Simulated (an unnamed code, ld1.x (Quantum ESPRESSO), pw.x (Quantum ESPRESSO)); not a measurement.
Equation-of-state test of one RRKJ potential (iron (Fe))

Fe, norm-conserving RRKJ (Kleinman–Bylander form), made with ld1.x (Quantum ESPRESSO) 7.5 (PBEsol, scalar-relativistic). Core [Ar], reference 3d6 4s2 4p0. Waves: 4s (bound): rc 2.35 bohr; 4p (bound, empty): rc 2.95 bohr; 3d (bound): rc 1.70 bohr. Local part: all-electron potential smoothed inside 1.75 bohr (lloc = -2). Core correction: none. rho0 = 0.005.

Crystal test: bcc Fe in pw.x 7.5, no spin, 17³ k-points, Fermi–Dirac smearing 0.01 Ry, cutoffs 110/440 Ry. The reference is all-electron LAPW (unnamed code) with the same functional, mesh and smearing; V0 and B0 come from Birch–Murnaghan fits to the pressures at five volumes. Errors are pseudo minus all-electron; Δ is the rms difference of the E(V) curves that follow from these fits, minima aligned, over ±6 % about the mean V0. Mesh and smearing are coarse, so the numbers serve the comparison and aren't converged zero-temperature values; the lattice is a test structure that the element need not adopt. Spin polarisation and strong correlation are left out, which matters for this element.

```csv
V (Å³/atom),P all-electron (GPa),P pseudo (GPa)
9.636,17.18,19.37
9.889,8.13,10.29
10.143,0.26,2.38
10.397,-6.58,-4.52
10.650,-12.53,-10.53
```

All-electron: a0 = 2.728 Å (V0 = 10.15 Å³/atom), B0 = 292.0 GPa.

Pseudopotential: mean pressure error (GPa): +2.11; a0 (Å): 2.735; a0 error (%): +0.24; B0 error (%): -2.6; Δ (meV/atom): 4.7. The largest radius (2.95 bohr) exceeds half the bond length (2.23 bohr), so the spheres overlap, which is one possible source of error among others.

Question: At the middle volume, how do free energy and pressure move when the wave cutoff is lowered (ecutrho kept at four times it)?

Answer:

| cutoff (Ry) | shift of F (meV/atom) | shift of P (GPa) |
| --- | --- | --- |
| 50 | +1274.3 | -175.36 |
| 66 | +50.2 | +0.35 |
| 88 | +4.3 | -0.66 |

The run at the middle volume (165 k-points, 6 iterations) took about 22 s on one core of a shared host (Neoverse-V1, 64 threads, 503 GiB, load 40).
